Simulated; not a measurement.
# TiTe, rocksalt type: one geometry, two states, part 2 of 2

An SCF can end in more than one state. Here TiTe, rocksalt type, a borrowed structure type, volume estimated, is run from each state found earlier: which lies lowest, and what else changes?

DFT, r2SCAN, plane waves, PAW. The steps go on from the part before.

## Step 4: Run from state B

Input file input.yaml:

```yaml
crystal:
  lattice:
    - [2.92468688, 2.92468688, 0.0]
    - [-2.92468688, 2.92468688, 0.0]
    - [0.0, 0.0, 5.84937377]
  atoms:
    - { symbol: Ti, position: [0.0, 0.0, 0.0], spin: 1.0 }
    - { symbol: Ti, position: [0.5, 0.5, 0.5], spin: -1.0 }
    - { symbol: Te, position: [0.0, 0.0, 0.5] }
    - { symbol: Te, position: [0.5, 0.5, 0.0] }
  symmetry: { detect: false, time_reversal: true }
kpoints:
  mp_grid: { grid: [6, 6, 4], shift: [0, 0, 0] }
  band_path:
    path:
      - [0.0, 0.0, 0.0]
      - [0.5, 0.5, 0.0]
      - [0.625, 0.375, 0.25]
      - [0.75, 0.0, 0.0]
      - [0.0, 0.0, 0.0]
      - [0.5, 0.0, 0.5]
      - [0.75, 0.25, 0.0]
      - [0.5, 0.5, 0.0]
    npoints: 8
magnetization:
  spin_polarized: true
scf:
  occupations: { method: fermi_dirac }
  lower_state_search: "off"
  max_iter: 200
hamiltonian:
  pseudopotentials: { kind: paw }
  xc: r2scan
basis:
  ecutwfc: 500
  fft_grid_basis: typed
output:
  forces: true
  stress: true
  eigenvalues: true
  bader: true
  populations: true
  elf: true
  write_potential: true
  volumetric_format: npy
  dos:
    e_range: [-12, 8]
    de: 0.05
    projected: { site_lists: { Te: [Te], Ti: [Ti] } }
checkpoint:
  read: saved_state
```

The log of the run:

```text
Warning: RAYON_NUM_THREADS=1 ignored (pool sized by the plan → 1); use --threads N
Engine: dft, aarch64-unknown-linux-gnu
Pseudopotentials: kind: paw
Pseudopotential: Ti, paw, valence charge 12, recommended cutoff 500 eV (meta_gga), Ti.paw
Pseudopotential: Te, paw, valence charge 16, recommended cutoff 500 eV (meta_gga), Te.paw
Functional definition: r2SCAN
  parameter k0 = 0.174
  parameter k1 = 0.065
  parameter a1 = 4.9479
  exchange = r2scan_x(k0 = k0, k1 = k1, a1 = a1)
  correlation = r2scan_c
Crystal: 4 atoms, lattice volume = 100.069 Å³
Basis set: ecut = 500 eV, 2509 PW (Γ), exchange–correlation on 128×128×180 points (64 copies of the dense FFT grid, shifted against one another)
Bands: 35, of which v1, the nominal top of the filled ones, is band 28 counted from 1 (27 counted from 0)
Symmetry: 1 space group operations
k-points: 76 of 144 (time reversal used)
Non-local potential: Ti, projectors of the file, l = 0: 3, l = 1: 2, l = 2: 3, l = 3: 1
Non-local potential: Te, projectors of the file, l = 0: 2, l = 1: 2, l = 2: 2, l = 3: 2
PAW form: soft (Blöchl's): semilocal exchange-correlation on the pseudo side does not see the compensation charge
PAW frozen core: Ti, regenerated for the run's functional (the file was generated under x = pbe(κ = 0.804, μ = 0.2195149727645171), c = pbe(β = 0.06672455060314922))
PAW frozen core: Te, regenerated for the run's functional (the file was generated under x = pbe(κ = 0.804, μ = 0.2195149727645171), c = pbe(β = 0.06672455060314922))
PAW one-centre angular grid: Ti, 590 points (default); XC on 160 Gauss nodes
PAW one-centre angular grid: Te, 590 points (default); XC on 160 Gauss nodes
Initial density: read from a saved state, or passed on in memory by an earlier SCF of this step, an earlier step, the calling program or the single point that the run made first
Starting moments: Σ|m| = 2 μB on 2 of 4 sites; this step starts from the density that it was given
Initial wavefunctions: pseudopotential atomic-orbital guess
Functional: x = r2scan, c = r2scan; τ floored in thin density (d = 2e-4 eV/Å³)
iter 1 solved again at ethr=3.67e-6 eV; its pass at ethr=3.10e-3 eV (dr2=2.06e-3 eV) is discarded
SCF iter   1: F=-19000.805801 eV  HF=-19000.483917 eV  |F-HF|=3.22e-1  |Δ(HF+E_count)|=         —  Δρ=3.40e-3 (↑3.40e-3 ↓3.39e-3)  dr2=1.80e-3  dr2_τ=2.27e-3  dr2_m=5.38e-3  M=-0.000 μB ∫|m|=3.605 μB  β_m=0.30  ethr=3.67e-6  ⟨swp⟩=2.4  Hψ=34138  notcnv=0
preconditioner: auto → Kerker (q_TF=auto, 2.477 Å⁻¹)  [metal: Δε(μ)=0.018 eV  Ē_g=6.630 eV  σ=0.100 eV  W_gap=0.05  n_scr=28 (ndim 8)  ℏωp=16.6 eV  f_vac=0.000  D(μ)=2.03/eV (n_scr^D=14)]
spin=Collinear: Kerker preconditioning applied to the charge; magnetization (m = ρ↑ − ρ↓) channel mixes plain (no charge-response kernel on spin).
SCF iter   2: F=-19000.827420 eV  HF=-19000.744466 eV  |F-HF|=8.30e-2  |Δ(HF+E_count)|=   2.61e-1  Δρ=2.51e-3 (↑2.51e-3 ↓2.51e-3)  dr2=1.09e-3  dr2_τ=1.46e-3  dr2_m=2.93e-3  M=0.000 μB ∫|m|=3.622 μB  β_m=1.00  ethr=3.21e-6  ⟨swp⟩=2.5  Hψ=11363  notcnv=0  κ⁻¹=1.0e0(r=1)
SCF iter   3: F=-19000.833585 eV  HF=-19000.826103 eV  |F-HF|=7.48e-3  |Δ(HF+E_count)|=   8.16e-2  Δρ=9.54e-4 (↑9.54e-4 ↓9.53e-4)  dr2=4.47e-4  dr2_τ=2.11e-4  dr2_m=6.31e-5  M=0.000 μB ∫|m|=3.629 μB  β_m=1.00  ethr=1.95e-6  ⟨swp⟩=2.0  Hψ=11248  notcnv=0  κ⁻¹=3.0e-1(r=2)
SCF iter   4: F=-19000.834112 eV  HF=-19000.833500 eV  |F-HF|=6.13e-4  |Δ(HF+E_count)|=   7.40e-3  Δρ=2.88e-4 (↑2.87e-4 ↓2.88e-4)  dr2=1.21e-4  dr2_τ=1.21e-5  dr2_m=9.33e-6  M=-0.000 μB ∫|m|=3.633 μB  β_m=1.00  ethr=7.99e-7  ⟨swp⟩=2.0  Hψ=10384  notcnv=0  κ⁻¹=6.6e-2(r=3)
SCF iter   5: F=-19000.834177 eV  HF=-19000.834141 eV  |F-HF|=3.64e-5  |Δ(HF+E_count)|=   6.42e-4  Δρ=1.01e-4 (↑1.01e-4 ↓9.86e-5)  dr2=3.47e-5  dr2_τ=2.75e-7  dr2_m=2.25e-6  M=0.000 μB ∫|m|=3.635 μB  β_m=1.00  ethr=2.17e-7  ⟨swp⟩=2.0  Hψ=10246  notcnv=0  κ⁻¹=2.1e-3(r=4)
SCF iter   6: F=-19000.834188 eV  HF=-19000.834165 eV  |F-HF|=2.31e-5  |Δ(HF+E_count)|=   2.36e-5  Δρ=5.29e-5 (↑5.29e-5 ↓5.10e-5)  dr2=8.25e-6  dr2_τ=6.89e-8  dr2_m=7.71e-7  M=0.000 μB ∫|m|=3.635 μB  β_m=0.30  ethr=6.19e-8  ⟨swp⟩=2.0  Hψ=6558  notcnv=0
Mixer restart at iter 6: flushing history
spin-set hold released at iteration 6 (site moments contracting): the magnetisation degrees of freedom join the quasi-Newton model from the next iteration; the mixer history was flushed
SCF iter   7: F=-19000.834192 eV  HF=-19000.834178 eV  |F-HF|=1.42e-5  |Δ(HF+E_count)|=   1.29e-5  Δρ=5.08e-5 (↑5.08e-5 ↓4.93e-5)  dr2=5.92e-6  dr2_τ=3.28e-8  dr2_m=9.44e-7  M=-0.000 μB ∫|m|=3.635 μB  β_m=0.30  ethr=1.47e-8  ⟨swp⟩=1.9  Hψ=5568  notcnv=0  κ⁻¹=1.0e0(r=1)
SCF iter   8: F=-19000.834195 eV  HF=-19000.834190 eV  |F-HF|=5.38e-6  |Δ(HF+E_count)|=   1.25e-5  Δρ=4.93e-5 (↑4.93e-5 ↓4.77e-5)  dr2=4.11e-6  dr2_τ=2.31e-8  dr2_m=1.02e-6  M=-0.000 μB ∫|m|=3.636 μB  β_m=0.30  ethr=1.06e-8  ⟨swp⟩=2.3  Hψ=7817  notcnv=0  κ⁻¹=4.5e-2(r=2)
SCF iter   9: F=-19000.834201 eV  HF=-19000.834199 eV  |F-HF|=1.14e-6  |Δ(HF+E_count)|=   9.36e-6  Δρ=3.62e-5 (↑3.62e-5 ↓3.44e-5)  dr2=1.30e-6  dr2_τ=1.24e-8  dr2_m=5.78e-7  M=-0.000 μB ∫|m|=3.636 μB  β_m=0.50  ethr=7.34e-9  ⟨swp⟩=2.0  Hψ=9811  notcnv=0  κ⁻¹=8.5e-3(r=3)
SCF iter  10: F=-19000.834202 eV  HF=-19000.834201 eV  |F-HF|=1.12e-6  |Δ(HF+E_count)|=   1.27e-6  Δρ=2.95e-5 (↑2.95e-5 ↓2.81e-5)  dr2=9.82e-7  dr2_τ=7.82e-9  dr2_m=3.24e-7  M=-0.000 μB ∫|m|=3.636 μB  β_m=0.30  ethr=2.32e-9  ⟨swp⟩=2.0  Hψ=9687  notcnv=0  κ⁻¹=7.7e-3(r=4)
SCF iter  11: F=-19000.834203 eV  HF=-19000.834202 eV  |F-HF|=9.80e-7  |Δ(HF+E_count)|=   1.27e-6  Δρ=1.63e-5 (↑1.63e-5 ↓1.57e-5)  dr2=4.69e-7  dr2_τ=2.13e-9  dr2_m=2.20e-8  M=-0.000 μB ∫|m|=3.635 μB  β_m=0.30  ethr=1.75e-9  ⟨swp⟩=2.0  Hψ=9824  notcnv=0  κ⁻¹=1.9e-3(r=5)
SCF iter  12: F=-19000.834203 eV  HF=-19000.834202 eV  |F-HF|=9.12e-7  |Δ(HF+E_count)|=   3.83e-7  Δρ=1.01e-5 (↑1.01e-5 ↓1.00e-5)  dr2=1.66e-7  dr2_τ=1.25e-9  dr2_m=2.05e-8  M=-0.000 μB ∫|m|=3.635 μB  β_m=0.30  ethr=8.37e-10  ⟨swp⟩=2.0  Hψ=9701  notcnv=0  κ⁻¹=1.3e-3(r=6)
iter 13 did not close the SCF: its close was put off for a magnetic moment that had not settled (scf_convergence_deferred on its scf_iter line)
SCF iter  13: F=-19000.834203 eV  HF=-19000.834203 eV  |F-HF|=8.24e-8  |Δ(HF+E_count)|=   1.06e-6  Δρ=4.91e-6 (↑4.91e-6 ↓4.80e-6)  dr2=2.05e-8  dr2_τ=5.78e-10  dr2_m=1.21e-8  M=-0.000 μB ∫|m|=3.635 μB  β_m=0.30  ethr=1.79e-10  ⟨swp⟩=9.8  Hψ=36164  notcnv=0  κ⁻¹=5.7e-4(r=7)
SCF iter  14: F=-19000.834203 eV  HF=-19000.834203 eV  |F-HF|=2.24e-8  |Δ(HF+E_count)|=   9.70e-8  Δρ=3.15e-6 (↑3.15e-6 ↓3.15e-6)  dr2=8.01e-9  dr2_τ=1.87e-10  dr2_m=5.06e-9  M=-0.000 μB ∫|m|=3.635 μB  ethr=3.67e-11  ⟨swp⟩=5.7  Hψ=30203  notcnv=0
SCF 1 converged in 14 iterations: F = -19000.834203 eV  dr2 = 8.01e-9
NSCF: frozen V_eff on 57 k-points
this state was not tested for a lower state beside it, because the mixer in use, unlike msr1, does not test its closes by its own steps (another_mixer; see scf.mixing.algorithm and scf.lower_state_search)
SCF converged after 14 iterations
Magnetization: -0.0000 μB (28.0000 up, 28.0000 down)
Absolute magnetization: 3.6351 μB (∫|ρ↑−ρ↓|, with the PAW one-centre terms)
Spin contamination: 1.7163 ħ² per cell (⟨S²⟩ above its minimum at these occupations)
Per-site moments (μB) at R_I (Å): [(1.5196682341592258, 1.206433338), (-1.5196711962456113, 1.206433338), (0.004622836842916746, 1.206433338), (-0.004622741247920678, 1.206433338)]
Free energy (F): -19000.834203 eV
Harris-Foulkes:  -19000.834203 eV  (|F-HF|=2.24e-8)
Internal energy: -19000.762938 eV  (E = F + TS)
E sigma→0 (E₀):  -19000.798571 eV
Entropy (-TS):   -0.071266 eV (-17.816 meV/atom)
Fermi energy:    11.420265 eV
--- Per-component energies (eV) ---
  E_band       = -873.752517
  E_kinetic    = 907.127335
  E_local      = -4142.133131  (includes V_loc(G=0)·N_el)
  E_nonlocal   = -593.529007
  E_hartree    = 2282.515915
  E_xc         = -416.259012
  E_vxc        = -487.808784  (∫ρ·V_xc dr)
  E_paw        = -11493.716104  (= ΣΔE_a)
  E_vpaw       = -1153.884211  (= ΣTr[D̂ρ^β])
  E_aug_tail   = 0.000126  (compensation charges beyond the density's cutoff)
  E_vtau       = 31.444489  (kinetic-family band-sum trace: ∫τ·v_τ [+ j·A + Jᵃ·Aᵃ] dr)
  E_ewald      = -5544.831856
  E_core_change = 0.062797  (= ΣΔE_core)
  E_smearing   = -0.071266  (= −TS)
  E_closure    = 0.000000  (closes the sum)
  Σ components = -19000.834203   (vs F -19000.834203, Δ=0.00e0)
--- Forces (eV/Å), atoms counted from 1 ---
  atom   1  Ti    -0.00000000    -0.00000001     0.00000001
  atom   2  Ti     0.00000000     0.00000001    -0.00000002
  atom   3  Te     0.00000000    -0.00000001     0.00000001
  atom   4  Te    -0.00000000    -0.00000001     0.00000001
  max |Σ_I F_I| component: 2.55e-8 eV/Å
--- Stress (GPa, compression-positive) ---
       -0.890576      -0.000102       0.000001
       -0.000079      -0.664173      -0.000152
       -0.000004      -0.000162      -0.277682
  P = ⅓ Tr σ = -0.6108 GPa (-6.108 kbar)
--- Band table (eV; the first three rows and the last of 152) ---
  k-point 0 ↑: bands = ["-48.6717", "-46.9978", "-26.7376", "-26.7342", "-26.7238", "-26.7204", "-26.7159", "-26.7095", "-26.7020", "-26.6982", "-26.6964", "-26.6912", "-24.0094", "-24.0012", "-23.9476", "-22.4912", "-22.3250", "-21.9175", "-2.0362", "-0.6444", "5.9869", "8.2917", "8.3447", "9.8766", "10.0534", "10.0988", "10.1258", "10.5162", "11.0082", "11.6599", "11.8377", "11.9474", "12.5109", "12.8657", "13.4536"]
  k-point 1 ↑: bands = ["-48.6717", "-46.9978", "-26.7377", "-26.7348", "-26.7246", "-26.7223", "-26.7158", "-26.7095", "-26.7016", "-26.6987", "-26.6960", "-26.6917", "-24.0093", "-24.0001", "-23.9460", "-22.4912", "-22.3244", "-21.9163", "-1.8432", "-0.8543", "6.2021", "8.4091", "8.4516", "8.6770", "9.4397", "9.4749", "10.0174", "10.9840", "11.4238", "11.7808", "11.7864", "12.4798", "12.6972", "13.6429", "13.7142"]
  k-point 2 ↑: bands = ["-48.6717", "-46.9977", "-26.7379", "-26.7354", "-26.7253", "-26.7241", "-26.7157", "-26.7096", "-26.7011", "-26.6994", "-26.6954", "-26.6924", "-24.0092", "-23.9990", "-23.9443", "-22.4911", "-22.3238", "-21.9150", "-1.3714", "-1.3456", "7.0297", "7.1065", "8.7196", "8.7278", "8.8704", "8.9342", "10.0953", "11.1682", "11.4696", "11.9129", "11.9310", "12.4420", "13.0530", "13.6835", "13.8603"]
  k-point 75 ↓: bands = ["-48.6710", "-46.9970", "-26.7382", "-26.7351", "-26.7247", "-26.7229", "-26.7119", "-26.7081", "-26.6988", "-26.6984", "-26.6960", "-26.6930", "-24.0176", "-24.0041", "-23.9462", "-22.5003", "-22.3301", "-21.9167", "-0.5438", "-0.5347", "6.6942", "6.6959", "6.7160", "6.7377", "7.2348", "7.4190", "10.9441", "11.0347", "12.2202", "12.3451", "12.7800", "13.0085", "13.0585", "13.4791", "13.6825"]
--- Löwdin populations: 4 sites ---
  site symbol       q [e]    m [muB]
     0     Ti     11.3678     1.8235
     1     Ti     11.3678    -1.8235
     2     Te     16.5243     0.0209
     3     Te     16.5243    -0.0209
  spilling = 0.003853 (of n_electrons = 56.000000)
--- Bader charges: 4 sites ---
  site symbol  charge [e]  shift [e]    m [muB]
     0     Ti      1.2709     0.0027     1.6269
     1     Ti      1.2709     0.0027    -1.6269
     2     Te     -1.2709     0.0027    -0.0506
     3     Te     -1.2709     0.0027     0.0506
  estimated error of the sums over rays = 5.1e-4 e
```

Wall time 5.3 min (1 thread of an Arm CPU, shared host); peak memory 0.84 GiB.

## Step 5: State B: levels and charges

Counts of states in windows (eV from the Fermi level; tetrahedra), total and projected:

| from | to | total | up | down | Te p | Ti d |
| --- | --- | --- | --- | --- | --- | --- |
| -7.0 | -6.0 | 0.05 | 0.02 | 0.02 | 0.03 | 0.00 |
| -6.0 | -5.0 | 2.99 | 1.50 | 1.50 | 2.24 | 0.26 |
| -5.0 | -4.0 | 1.87 | 0.94 | 0.94 | 1.46 | 0.24 |
| -4.0 | -3.0 | 5.31 | 2.65 | 2.65 | 4.01 | 1.11 |
| -3.0 | -2.0 | 1.71 | 0.86 | 0.86 | 1.26 | 0.42 |
| -2.0 | -1.0 | 0.27 | 0.13 | 0.13 | 0.08 | 0.18 |
| -1.0 | 0.0 | 3.84 | 1.92 | 1.92 | 0.31 | 3.40 |
| 0.0 | 1.0 | 2.91 | 1.45 | 1.45 | 0.12 | 2.61 |

The bands computed are complete only to about 1.8 eV above the Fermi level.

By element, from the tables in the log (a charge is positive for electrons lost): Löwdin charges also hold the electrons that the projection spills.

| element | atoms | Bader charge (e) | Bader volume (Å³) | Löwdin charge (e) | Bader moment, size (μB) |
| --- | --- | --- | --- | --- | --- |
| Ti | 2 | +1.27 | 13.7 | +0.63 | 1.63 |
| Te | 2 | -1.27 | 36.3 | -0.52 | 0.05 |

The Löwdin projection spills 0.4 % of the electrons and depends on the orbitals chosen; where it disagrees with Bader's partition, neither is an observable.

The main site moments: Ti1 up, Ti2 down.

## Step 6: The states side by side

This closing draws on all 2 parts.

| state | free energy (meV/atom) | largest site moment (μB) | size of the net moment (μB/cell) | gap (eV) | pressure (GPa) | largest force (eV/Å) | SCF cycles |
| --- | --- | --- | --- | --- | --- | --- | --- |
| A | 17.2 | 1.62 | 3.83 | metal | 0.2 | 0.00 | 15 |
| B | 0.0 | 1.52 | 0.00 | metal | -0.6 | 0.00 | 14 |

What this shows: State B lies lowest, 17.2 meV per atom under state A. At the same volume their pressures differ by 0.8 GPa. Every run converged, so convergence alone does not show that a state is the lowest.
